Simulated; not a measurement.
Calculated 17O NMR of the central transition for LiH3O2

Cell: a COD entry, ions relaxed with PBE at fixed cell.

Space group C2/m (No. 12); a = 7.3700, b = 8.2600, c = 3.1900 Å, β = 110.30°.

```
site  Wyckoff  site symmetry       x       y       z
  Li       4h              2  0.5000  0.8465  0.5000
  H3       8j              1  0.6134  0.6315  0.1397
  H7       4i              m  0.2629  0.0000  0.6717
  O9       4g              2  0.5000  0.7076  0.0000
 O11       4i              m  0.2841  0.0000  0.3866
```

One atom of each set is listed; the run and its k-mesh use a cell of 12 atoms with edges of 5.53, 5.53, 3.19 Å.

All values are calculated (DFT, r2SCAN, plane waves and PAW, scalar-relativistic, 500 eV cutoff, Γ-centred 4×4×7 k-points, Fermi–Dirac smearing 0.02 eV), not measured.

17O has I = 5/2 and Q = -25.58 mb (Pyykkö 2018); at 16.4 T its Larmor frequency is ν₀ = 94.7 MHz. Only the quadrupole interaction is simulated: positions count from each site's isotropic chemical shift, and J coupling is left out, as are shift anisotropy and dipolar coupling, which fast spinning averages.

Simulated pattern of one O site (fast magic-angle spinning, Gaussian broadening 0.2 kHz):

offset (kHz), height and a bar:
```
   -8.932          0 
   -8.628          1 
   -8.325          7 ##
   -8.021          9 ###
   -7.717         16 #####
   -7.413         19 ######
   -7.110         20 ######
   -6.806         21 ######
   -6.502         22 #######
   -6.198         23 #######
   -5.894         25 #######
   -5.591         27 ########
   -5.287         29 #########
   -4.983         33 ##########
   -4.679         61 ##################
   -4.376        100 ##############################
   -4.072         85 #########################
   -3.768         88 ##########################
   -3.464         81 ########################
   -3.161         61 ##################
   -2.857         52 ################
   -2.553         46 ##############
   -2.249         42 #############
   -1.946         39 ############
   -1.642         36 ###########
   -1.338         34 ##########
   -1.034         32 ##########
   -0.730         30 #########
   -0.427         29 #########
   -0.123         21 ######
    0.181          1 
    0.485          0
```

Q: Which |C_Q| and η does the pattern imply?

A: The pattern spans 8.44 kHz before broadening and its centre of gravity is at -3.73 kHz, which fixes P_Q; the places of the horns and steps fix η. That gives P_Q = 7.68 MHz, |C_Q| = 6.93 MHz and η = 0.82, the values that the calculation gives site O9 (2 H at 1.02 Å, 2 Li at 1.96 Å). The other sites have |C_Q| = 8.07 MHz. The sign of C_Q can't be read from the pattern.

The largest force is 0.5 eV/Å, so the atoms aren't at the calculated equilibrium and relaxing them would move these values. The entry's hydrogen positions were far off; the other atoms hardly move on relaxation.

Hardware: 1 thread of Arm Neoverse V1 (aarch64; 8 cores open to the job, memory cap 2.5 GiB, no GPU), a shared host with a load of 0.8 a core. Wall time 21 s, CPU time 21 s, peak memory 0.59 GiB.
